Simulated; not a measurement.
Level of theory: DFT PBE, scalar-relativistic, plane waves, PAW. All cells share a 420 eV cutoff and Γ-centred k meshes spaced at most about 0.3 Å⁻¹ (about 0.25 or finer for metals, 2π included). No spin polarisation.

All energies are static (0 K, no zero-point motion).

Compare these two cells of GaS5, each relaxed at this level.

A. Space group P4/mmm (No. 123), tetragonal, a = 4.961 Å, c = 4.875 Å. Ga has 6 S at 2.44–2.48 Å; S on a site of symmetry mmm has 4 S at 2.44–2.48 Å; S on a second site of symmetry mmm has 2 S at 2.44 Å and 2 Ga at 2.48 Å; S on a site of symmetry 4/mmm is surrounded by 2 Ga at 2.44 Å and 4 S at 2.48 Å.

B. Space group P6/mmm (No. 191), hexagonal, a = 5.451 Å, c = 4.941 Å. Around Ga lie 2 S at 2.47 Å; S on a site of symmetry 3m has 1 S at 1.93 Å; S on a site of symmetry 6/mmm has 2 Ga at 2.47 Å.

Question: Which is lower in energy, and by how much?

Answer: A is lower, by 92 meV/atom. A has space group P4/mmm (No. 123), 20.0 Å³/atom and no gap on its mesh; B has space group P6/mmm (No. 191), 21.2 Å³/atom and no gap. Counting S atoms around Ga (those within 1.25 times the shortest such distance or 1.15 times the sum of covalent radii, 1.27 where that leaves under three), A has Ga 6 and B has Ga 2. B holds S–S pairs (shortest 1.93 Å); in A the shortest S–S distance is 2.44 Å, near bonding range too. Even the lower one lies +0.21 eV/atom against the reference forms of the elements (uncorrected), so neither is stable at this level. Both come from invented guesses.

No dispersion correction is applied, so the spacing and binding between layers, chains or molecules are poorly described (P6/mmm), and this can change margins and order among such cells. In P4/mmm, P6/mmm an odd number of electrons in the primitive cell allows no gap without spin; a larger cell or a magnetic state could open one. Cells relaxed within their symmetry can be saddle points.
